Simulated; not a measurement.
All numbers below come from DFT PBE, scalar-relativistic, plane waves, PAW. All cells share a 420 eV cutoff and Γ-centred k meshes spaced at most about 0.3 Å⁻¹ (2π included). No spin polarisation.

Temperature and zero-point effects are left out.

Problem. Which of these relaxed structures of Mg5CdSe6 is the lowest in energy?
A.

```
Mg Cd Se
1.0
     3.92367    0.00000    0.00000
    -1.96183    3.39799    0.00000
     0.00000    0.00000   19.23842
Mg Cd Se
5 1 6
Direct
  0.33333 0.66667 0.82932
  0.66667 0.33333 0.66465
  0.00000 0.00000 0.50000
  0.33333 0.66667 0.33535
  0.66667 0.33333 0.17068
  0.00000 0.00000 0.00000
  0.00000 0.00000 0.74691
  0.33333 0.66667 0.58231
  0.66667 0.33333 0.41769
  0.00000 0.00000 0.25309
  0.33333 0.66667 0.08906
  0.66667 0.33333 0.91094
```

B.

```
Mg Cd Se
1.0
     4.26547    0.00000    0.00000
    -2.13273    3.69400    0.00000
     0.00000    0.00000   20.86635
Mg Cd Se
5 1 6
Direct
  0.33333 0.66667 0.00130
  0.00000 0.00000 0.16639
  0.66667 0.33333 0.33151
  0.33333 0.66667 0.49636
  0.66667 0.33333 0.83607
  0.00000 0.00000 0.66816
  0.33333 0.66667 0.12574
  0.00000 0.00000 0.29084
  0.66667 0.33333 0.45597
  0.33333 0.66667 0.62072
  0.00000 0.00000 0.79632
  0.66667 0.33333 0.96062
```

Solution. B. The other, A, lies 41 meV/atom higher. Forms: B P3m1; A P-3m1. Counting Se atoms around Cd and Mg (those within 1.25 times the shortest such distance or 1.15 times the sum of covalent radii, 1.27 where that leaves under three): B has Mg 4, Cd 4; A has Mg 6, Cd 6. Both come from invented guesses.

Cells relaxed within their symmetry can be saddle points. Some types were kept out of the candidates beforehand, so the set may lack a known form.
